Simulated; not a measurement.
Runs of the program on TiSe. All rows change the cell; the cell of one of them follows. It takes space group Pm-3m (No. 221, cubic). The conventional cell has a = 3.403 Å, b = 3.403 Å, c = 3.403 Å, α = 90.00°, β = 90.00°, γ = 90.00°. Ti (site symmetry m-3m) has 8 Se at 2.95 Å as nearest neighbours. Se (site symmetry m-3m) is surrounded by 8 Ti at 2.95 Å. The cell comes from a database or a generator and needn't be the stable form of this composition.

| level | spin | U | k mesh | hubbard projectors | double counting | gap on the mesh (eV) | pressure (GPa) | moment (μB) |
| --- | --- | --- | --- | --- | --- | --- | --- | --- |
| PBE | collinear, ferrimagnetic start | - | 5 × 5 × 5 | - | - | (a) | -11.8 | 0.00 |
| PBE+U | collinear, antiferromagnetic start | Ti d U = 3 eV | 6 × 6 × 3 | ortho-atomic (the default) | fll (the default) | 0.99 | 0.7 | 0.00 |
| PBEsol+U | collinear, antiferromagnetic start | Ti d U = 8 eV | 4 × 4 × 6 | ortho-atomic (the default) | fll (the default) | 0.41 | 6.1 | 0.00 |
| PBEsol+U | collinear, antiferromagnetic start | Ti d U = 4 eV | 6 × 6 × 3 | ortho-atomic (the default) | fll (the default) | 0.93 | (c) | 0.00 |
| PBEsol+U | collinear, ferrimagnetic start | Ti d U = 4 eV | 5 × 5 × 5 | ortho-atomic (the default) | fll (the default) | 1.62 | (b) | 0.00 |

Alike in all rows: task single point; potentials or basis built-in PAW; cell another cell of the same crystal, with 4 atoms; cutoff (eV) 420; smearing gaussian 0.05 eV.

Q: Estimate the missing entries.

A: (a) 0.35; (b) -3.4; (c) -1.0.

Caveats: odd divisions of the mesh miss points on the zone boundary, where band edges often lie, so the gap on the mesh can be too wide (some runs); the magnetic or orbital state may not be the lowest (some runs); the PAW data sets come from PBE, with cores solved anew for the run's functional, which leaves a small shift of forces and pressure (some runs).

A k mesh can miss the band edges, and the runs leave out spin-orbit coupling on Se.

Not every run made on this cell is shown here.

Wall-clock times with 4 atoms in the input: PBE+U single point, 3.5 s; PBE single point, 6.2 s; PBEsol+U single point (3 runs), 9.4 to 65 s each. They ran on 2 threads of various Arm Neoverse and Intel Xeon processors. Launch command: `dft run input.yaml --threads 2 --pin off --max-ram 5632MiB --backend cpu --events-out ev --progress --plain --runs-dir out`. This isn't a like-for-like benchmark. The hosts were shared with other jobs. The program was a development build.
